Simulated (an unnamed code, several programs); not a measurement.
CsPbF₃ built on the cubic perovskite prototype, relaxed with PBE in the unnamed code (plane waves, PAW): space group Pm-3m (No. 221), cubic; a = 4.905 Å in the conventional setting, 23.60 Å³ an atom. Cs is surrounded by 12 F at 3.47 Å; Pb is surrounded by 6 F at 2.45 Å; F is surrounded by 2 Pb at 2.45 Å and 4 Cs at 3.47 Å. The cell was then scaled with its shape and fractional coordinates held. Simulation only: spin-unpolarised, and no claim that this is the phase found in nature.

```
V (Å³/atom)  E (meV/atom)
     22.182         12.29
     23.598          0.00
     24.306          2.28
     25.014          8.80
```

Task: Pass a cubic E = c₀ + c₁u + c₂u² + c₃u³, with u = V − 23.775 Å³, through these points.

Result: c₀ = 0.12, c₁ = +1.556, c₂ = 5.002, c₃ = -0.4849 (meV and Å³).

Task: Where is the minimum, and what bulk modulus follows?

Result: dE/du = 0 at u = -0.152, so V₀ = 23.62 Å³. B = V₀ d²E/dV² = 23.62 × (2c₂ + 6c₃u) = 23.62 × 10.446 = 247 meV/Å³, and 1 meV/Å³ is 0.16022 GPa: 40 GPa. A third-order Birch-Murnaghan fit to all five points gives 23.62 Å³ and 39 GPa.

Task: Predict the energy and the pressure at the withheld volume, 22.890 Å³.

Result: With u = -0.885: E ≈ 3.00 meV and P = −dE/dV ≈ +1.35 GPa. The run gives 2.96 meV and, from its stress, +1.35 GPa.

Time and hardware: 5 of the runs behind this (PBE single point; inputs of 5 atoms) needed 1 to 1.1 s of wall time each (median 1.1 s), on 2 threads of Arm Neoverse V2. Launch command: `dft run input.yaml --threads 2 --pin off --max-ram 3686MiB --backend cpu --events-out ev --progress --plain --runs-dir out`. The hosts were shared with other jobs. The unnamed code was a development build.
